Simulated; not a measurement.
## A sheet of C under strain

A free-standing layer, 2 atoms in a cell of 2.466 × 2.466 Å at 120° (honeycomb type), 0.00 Å between its outer nuclei, built from a prototype, its stability not tested in these runs. The program: PBE+D3(BJ), PAW, 420 eV, 18×18×1 mesh. It is strained by x per cent equally along both axes, atoms relaxed; y is the tensile stress along x per length. Symmetry keeps the layer flat. The small cell can't ripple, as a free sheet would under compression.

| x (%) | y (N/m) | vacuum level over E_F (eV) |
| --- | --- | --- |
| -4.0 | -21.02 | 3.87 |
| -2.0 | -9.53 | 4.06 |
| 0.0 | 0.01 | 4.24 |
| 2.0 | 7.74 | 4.41 |
| 4.0 | 13.98 | 4.56 |
| 7.0 | ? | ? |

Q: Fit y = c1 x + c2 x² to the other rows, give the stiffness, and predict the missing row.

A: Least squares on the rows shown. y = 4.3635 x − 0.22022 x². The stiffness C11 + C12 is 100 c1 = 436 N/m. At x = 7.0 the fit asked for gives 19.75 N/m. The run gave 21.09 N/m, so the fit is 1.34 N/m too low, 3.2 % of the span of the series, against an rms of 0.07 N/m on the fitted rows. The row lies outside the fitted range. With a term in x³ added, a fit to the same known rows predicts 20.94 N/m, so most of the miss is curvature that the known rows already hold.

In the withheld run the vacuum level lies 4.78 eV over E_F.

Wall time of the runs with 2 atoms in the input, where recorded: PBE+D3(BJ) relaxation (5 runs), 16 to 19 s each; PBE+D3(BJ) cell relaxation, 31 s. They ran on one thread of Intel Xeon at 2.5 GHz (Skylake/Cascade Lake). The times give a sense of scale, and aren't a controlled comparison. The hosts were shared, and the program was a development build.
